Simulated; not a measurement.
Method: DFT PBE, scalar-relativistic, plane waves, PAW. All cells share a 420 eV cutoff and Γ-centred k meshes spaced about 0.3 Å⁻¹ or finer (0.25 for metals, 2π included). No spin polarisation.

Temperature and zero-point effects are left out.

Compare these two cells of Si2Sb5Se, each relaxed at this level.

A.

```
Si Sb Se
1.0
     4.15068    0.00000    0.00000
    -2.07534    3.59459    0.00000
     0.00000    0.00000   16.65732
Si Sb Se
2 5 1
Direct
  0.33333 0.66667 0.09337
  0.33333 0.66667 0.23629
  0.00000 0.00000 0.02288
  0.00000 0.00000 0.72828
  0.33333 0.66667 0.82542
  0.33333 0.66667 0.47653
  0.66667 0.33333 0.57360
  0.00000 0.00000 0.27862
```

B.

```
Si Sb Se
1.0
     4.18234    0.00000    0.00000
    -2.09117    3.62201    0.00000
     0.00000    0.00000   16.61893
Si Sb Se
2 5 1
Direct
  0.33333 0.66667 0.08902
  0.33333 0.66667 0.23134
  0.00000 0.00000 0.30075
  0.00000 0.00000 0.01897
  0.00000 0.00000 0.72545
  0.33333 0.66667 0.48980
  0.66667 0.33333 0.58606
  0.33333 0.66667 0.80261
```

**Question.** Which arrangement of the elements on these sites is preferred, and by what margin?

**Answer.** A is lower, by 29 meV/atom. The two share one framework of sites and differ in which element sits where. A has space group P3m1 (No. 156), 31.1 Å³/atom and no gap on its mesh; B has space group P3m1 (No. 156), 31.5 Å³/atom and no gap. Counting Sb or Si atoms around Se (for each partner element, those within 1.25 times its shortest distance or 1.15 times the sum of covalent radii, where it is the nearest in units of that sum or under 1.3), A and B both have Se 3. A and B both hold Si–Si pairs and Sb–Sb nets. Even the lower one lies +0.09 eV/atom against the reference forms of the elements (uncorrected), so neither is stable at this level. In A, Si on its first site has 1 Si at 2.38 Å and 3 Sb at 2.67 Å; Sb on its first site is surrounded by 3 Si at 2.67 Å; around Se lie 3 Si at 2.50 Å; 5 more sites not described. In B, Si on its first site has 1 Si at 2.37 Å and 3 Sb at 2.68 Å; Sb on its first site has 3 Si at 2.68 Å; Se has 3 Sb at 2.73 Å; 5 more sites not described. Both come from trial cells of a structure search.

The k mesh leaves some 4 meV/atom of noise in the energy of each metallic cell. Weakly bound directions are ill-defined at this level, which has no dispersion term (P3m1 at 31.1 Å³/atom, P3m1 at 31.5 Å³/atom), and this can change margins and order among such cells. These runs have no spin–orbit coupling, which can matter for Sb. With atoms moved at random, A came back. B had no clear such test and can be a saddle point.

Wall time of the runs, where recorded: PBE cell relaxation (2 runs, 8 atoms), 5 to 12 min each on one thread; PBE phonon run, 14 min on 3 threads. They ran on Intel Xeon Platinum 8488C (Sapphire Rapids). Launch command of the longest: `dft run input.yaml --threads 3 --pin off --max-ram 7680MiB --backend cpu --events-out ev --progress --plain --runs-dir out`. Each time covers all that its run computed. The hosts were shared, so the times are rough. The program was a development build.
